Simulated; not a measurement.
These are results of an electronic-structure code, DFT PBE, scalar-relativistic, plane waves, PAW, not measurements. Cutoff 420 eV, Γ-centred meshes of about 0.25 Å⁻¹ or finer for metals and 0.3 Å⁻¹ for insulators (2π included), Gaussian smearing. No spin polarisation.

These relaxed cells of Ta5Ti3 both derive from the bcc lattice, more or less distorted, and differ in how Ti and Ta are arranged on its sites.

Cell 1.

```cif
data_structure
_symmetry_space_group_name_H-M 'Amm2'
_symmetry_Int_Tables_number 38
_cell_length_a 18.2826
_cell_length_b 3.3093
_cell_length_c 4.7426
_cell_angle_alpha 90.000
_cell_angle_beta 90.000
_cell_angle_gamma 90.000
_cell_volume 286.94
loop_
_atom_site_label
_atom_site_type_symbol
_atom_site_symmetry_multiplicity
_atom_site_Wyckoff_symbol
_atom_site_fract_x
_atom_site_fract_y
_atom_site_fract_z
_atom_site_occupancy
Ti1 Ti 2 a 0.00000 0.50000 0.53658 1
Ti2 Ti 4 c 0.12151 0.50000 0.93109 1
Ta1 Ta 4 c 0.24408 0.50000 0.52018 1
Ta2 Ta 4 c 0.62794 0.50000 0.01975 1
Ta3 Ta 2 b 0.50000 0.50000 0.52310 1
```

Cell 2.

```cif
data_structure
_symmetry_space_group_name_H-M 'Im-3m'
_symmetry_Int_Tables_number 229
_cell_length_a 6.5745
_cell_length_b 6.5745
_cell_length_c 6.5745
_cell_angle_alpha 90.000
_cell_angle_beta 90.000
_cell_angle_gamma 90.000
_cell_volume 284.18
loop_
_atom_site_label
_atom_site_type_symbol
_atom_site_symmetry_multiplicity
_atom_site_Wyckoff_symbol
_atom_site_fract_x
_atom_site_fract_y
_atom_site_fract_z
_atom_site_occupancy
Ti1 Ti 6 b 0.00000 0.50000 0.00000 1
Ta1 Ta 8 c 0.25000 0.25000 0.25000 1
Ta2 Ta 2 a 0.00000 0.00000 0.00000 1
```

Question: Which ordering is lower in energy, and by how much?

Answer: Cell 1 (Amm2) is lower; cell 2 (Im-3m) lies 49 meV/atom higher. Cell 1, 17.9 Å³/atom, no gap on its mesh: around Ti on a site of symmetry mm2 lie 10 Ti at 2.81–2.90 Å, 2 Ti at 3.31 Å and 2 Ti at 3.63 Å; Ti on a site of symmetry m is surrounded by 7 Ti at 2.81–2.90 Å, 3 Ta at 2.82–2.97 Å, 2 Ti at 3.31 Å, 1 Ta at 3.58 Å and 1 Ti at 3.63 Å; Ta on a site of symmetry m has 3 Ti at 2.82–2.97 Å, 6 Ta at 2.87–2.89 Å, 4 Ta at 3.31–3.33 Å and 1 Ti at 3.58 Å; around Ta on a second site of symmetry m lie 8 Ta at 2.87–2.89 Å and 6 Ta at 3.31–3.34 Å; 1 more site not described. Cell 2, 17.8 Å³/atom, no gap on its mesh: around Ti lie 8 Ta at 2.85 Å, 2 Ta at 3.29 Å and 4 Ti at 3.29 Å; around Ta on a site of symmetry -3m lie 2 Ta at 2.85 Å, 6 Ti at 2.85 Å and 6 Ta at 3.29 Å; around Ta on a site of symmetry m-3m lie 8 Ta at 2.85 Å and 6 Ti at 3.29 Å.

Spin–orbit coupling, which can matter for Ta, is left out. A magnetic state wasn't ruled out in cells without spin, among them Amm2. Trial moments fell under 0.15 μB along the way in Im-3m; another start might hold them. With atoms moved at random, cell 1 came back. Cell 2 had no clear such test and can be a saddle point. Other orderings may lie lower.

Wall-clock times with 8 atoms in the input, where recorded: PBE single point, 19 s; PBE cell relaxation, 58 s. They ran on one thread of Intel Xeon Platinum 8259CL (Skylake/Cascade Lake). Launch command: `dft run input.yaml --threads 1 --pin off --max-ram 2560MiB --backend cpu --events-out ev --progress --plain --runs-dir out`. The times give a sense of scale, and aren't a controlled comparison. The hosts were shared, so the times are rough. The program was a development build.
